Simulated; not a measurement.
# Relaxing BaPb2O3

The calculation used an electronic-structure code, DFT PBE, scalar-relativistic, plane waves, PAW. Cutoff 420 eV, Γ-centred k mesh, Gaussian smearing, no spin polarisation in the final step.

The start puts BaPb2O3 on the sites of a reported LaAl3Pd2 cell (P6/mmm, No. 191), with Ba in place of La, Pb in place of Pd, O in place of Al, at a guessed volume.

```
CELL_PARAMETERS angstrom
5.68485 0.00000 0.00000
-2.84242 4.92322 0.00000
0.00000 0.00000 4.36226
ATOMIC_POSITIONS crystal
Ba 0.00000 0.00000 0.00000
Pb 0.33333 0.66667 0.00000
Pb 0.66667 0.33333 0.00000
O 0.50000 0.00000 0.50000
O 0.50000 0.50000 0.50000
O 0.00000 0.50000 0.50000
```

Cell and atoms relax at zero pressure; the relaxation can't lower the symmetry of the start.

The zero of energy is the elements' standard structures at the same level (O₂ as a molecule); no fitted shifts are applied.

Task: Which crystal results?

Result: It keeps P6/mmm (No. 191), but not the shape of the type it started on. Conventional cell: a = 6.344 Å, c = 3.445 Å. Around Ba lie 2 Ba at 3.44 Å, 12 O at 3.61 Å and 6 Pb at 3.66 Å; around Pb lie 6 O at 2.51 Å; O is coordinated by 4 Pb at 2.51 Å.

Space group P6/mmm (No. 191). a = 6.344 Å, b = 6.344 Å, c = 3.445 Å, α = 90.00°, β = 90.00°, γ = 120.00°
| atom | site | symmetry | x | y | z |
| --- | --- | --- | --- | --- | --- |
| Ba | 1a | 6/mmm | 0.0000 | 0.0000 | 0.0000 |
| Pb | 2c | -6m2 | 0.3333 | 0.6667 | 0.0000 |
| O | 3g | mmm | 0.5000 | 0.0000 | 0.5000 |

Task: What are its volume, energy, density and gap?

Result: The volume per atom is 20.01 Å³, the density is 8.29 g/cm³ and the energy over the elements is -0.93 eV/atom. The gap on the 12×12×10 mesh is 0 eV (a metal).

The final run used a 12×12×10 mesh on its 6-atom cell and 0.10 eV smearing. For metals, differences of a few meV/atom aren't resolved. Spin–orbit coupling is left out. Symmetry constrained the relaxation, so the result can be a saddle point.

Cost: 2 runs of about 8.6 core-minutes in all, on Arm Neoverse V2 (shared hosts).